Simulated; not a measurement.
Crystal: MoP.

```xyz
2
Lattice="0.0000 2.6527 2.6527 2.6527 0.0000 2.6527 2.6527 2.6527 0.0000" Properties=species:S:1:pos:R:3 pbc="T T T"
Mo    2.6527    2.6527    2.6527
P     0.0000    0.0000    0.0000
```

The cell was built by a generator and needn't be a form met in nature.

```yaml
Program: an electronic-structure code
Task: relaxation of cell and atoms
Functional: PBEsol0
Potentials_or_basis: built-in PAW
Cutoff: "420 eV (not typed: the program's choice for these potentials)"
k_mesh: 5 × 5 × 5
Occupations: fermi-dirac, width 0.05 eV
Spin: no spin polarisation
```

At the start: volume 18.67 Å³/atom.

Question: Where does the relaxation end?

Answer: It ends after 6 steps and the volume is 14.43 Å³/atom (-22.7 %); space group Fm-3m (No. 225, to 0.05 Å).

Step by step:
```tsv
step	energy change (eV)	largest force (eV/Å)	volume (Å³)
1	0.0000	0.0000	37.33
2	-0.8913	0.0000	32.13
3	-1.0532	0.0000	27.45
4	-1.1040	0.0000	29.14
5	-1.1060	0.0000	28.85
6	-1.1049	0.0000	28.85
```

Final structure:
```yaml
crystal:
  lattice:
    - [0.00000, 2.43433, 2.43433]
    - [2.43433, 0.00000, 2.43433]
    - [2.43433, 2.43433, 0.00000]
  atoms:
    - { symbol: Mo, position: [0.50000, 0.50000, 0.50000] }
    - { symbol: P, position: [0.00000, 0.00000, 0.00000] }
```

Caveat: the k mesh is coarse (spacing up to 0.41 Å⁻¹), so the values aren't converged, least of all with exact exchange; the volume moved by over 15 %; the plane-wave basis is chosen anew once the cell has moved, so the energies of steps on either side of that aren't comparable; the PAW data sets come from PBE, with cores solved anew for the run's functional, which leaves a small shift of forces and pressure.

Timing: a run of the PBEsol0 cell relaxation behind this (2 atoms in its input) took 87 s on 2 threads of Intel Xeon Platinum 8259CL (Skylake/Cascade Lake), with a peak memory of 0.85 GiB. Launch command: `dft run input.yaml --threads 2 --pin off --max-ram 5632MiB --backend cpu --events-out ev --progress --plain --runs-dir out`. The host was shared, and the program was a development build.
